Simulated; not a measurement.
## Structures of Ca3Se: which is lowest?

Plane-wave DFT with scalar-relativistic PAW potentials, cutoff 420 eV, Γ-centred meshes chosen by cell and gap, Gaussian smearing with energies taken to zero width. Every cell was relaxed (cell and atoms) in a run of its own, within the symmetry of its start. Functional: PBE.

Relaxed structures (starts from databases or built by putting these elements on another compound's sites):
A. Fm-3m, 4 atoms in the computed cell, a = 8.101 Å; sites (symmetry × multiplicity) Ca -43m × 8 + m-3m × 4, Se m-3m × 4; start: built
B. Pm-3m, 4 atoms in the computed cell, a = 5.043 Å; sites (symmetry × multiplicity) Ca 4/mm.m × 3, Se m-3m × 1; start: built

Question: Rank them by energy. Could pressure change the order?

Answer:
| structure | group | E − E(lowest) (meV/atom) | V (Å³/atom) | gap on mesh (eV) |
| --- | --- | --- | --- | --- |
| B | Pm-3m | 0.0 | 32.05 | 0.00 |
| A | Fm-3m | 194 | 33.22 | 0.00 |

B is lowest, 194 meV/atom under A. The lowest is also the densest of these, so pressure wouldn't bring one of the others in at first order. Other structures may lie lower than all of these, and vibrations aren't counted.

Spin polarisation was left out, and a magnetic state may lie lower.

Cost: of two timed runs behind this (PBE cell relaxation; inputs of 4 atoms), the shorter took 37 s of wall time and the longer 46 s, on one thread of AMD EPYC 7R43 (Zen 3). Launch command: `dft run input.yaml --threads 1 --pin off --max-ram 2560MiB --backend cpu --events-out ev --progress --plain --runs-dir out`. The hosts were shared, and the program was a development build.
